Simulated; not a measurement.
Forms of ZrIn2Te2: one energy to predict

Method: DFT PBE, scalar-relativistic, plane waves, PAW. Settings: cutoff 420 eV, Γ-centred meshes spaced at most about 0.3 Å⁻¹, and about 0.25 Å⁻¹ or finer for metals (2π included), Gaussian smearing. No spin polarisation.

These are static total energies at zero pressure. Rows are sorted by volume; energies count from the lowest form computed. Coordination counts Te atoms around In and Zr (those within 1.25 times the shortest such distance or 1.15 times the sum of covalent radii, 1.27 where that leaves under three; the shortest distance is added where it exceeds 1.18 times the sum of covalent radii).

```tsv
row	form	source	atoms	coordination	V (Å³/atom)	gap on mesh (eV)	ΔE (meV/atom)
1	R-3m	invented	5	Zr 6, In 3 from 3.5 Å	29.9	0	0
2	P-3m1	invented	5	Zr 6, In 3 from 3.5 Å	30.1	0	29
3	R-3m	invented	5	Zr 6, In 3 from 3.4 Å	30.1	0	?
4	P-6m2	invented	5	Zr 6, In 3 from 3.4 Å	30.8	0	47
5	P6_3/mmc	invented	10	Zr 6, In 3 from 3.4 Å	30.9	0	43
6	P-3m1	invented	5	Zr 6, In 3 from 3.4 Å	31.3	0	33
```

The cell of row 3:

```cif
data_structure
_symmetry_space_group_name_H-M 'R-3m:H'
_symmetry_Int_Tables_number 166
_cell_length_a 3.9337
_cell_length_b 3.9337
_cell_length_c 33.7259
_cell_angle_alpha 90.000
_cell_angle_beta 90.000
_cell_angle_gamma 120.000
_cell_volume 451.96
loop_
_atom_site_label
_atom_site_type_symbol
_atom_site_symmetry_multiplicity
_atom_site_Wyckoff_symbol
_atom_site_fract_x
_atom_site_fract_y
_atom_site_fract_z
_atom_site_occupancy
Zr1 Zr 3 b 0.66667 0.33333 0.83333 1
In1 In 6 c 0.66667 0.33333 0.70334 1
Te1 Te 6 c 0.00000 0.00000 0.77876 1
```

Q: Estimate the missing energy, and say where the row ranks.

A: 14 meV/atom, which puts it above row 1 and below row 2. Counting Te atoms around In and Zr, row 3 has Zr 6, In 3 from 3.4 Å and the lowest form (row 1) has Zr 6, In 3 from 3.5 Å.

An observed structure of this formula, if there is one, may be missing.

The k mesh leaves some 4 meV/atom of noise in the energy of each metallic cell. These runs have no spin–orbit coupling, which can matter for Te. Cells relaxed within their symmetry can be saddle points. Some structure types and database cells were kept out of the candidates from the start, so a known form may be missing.
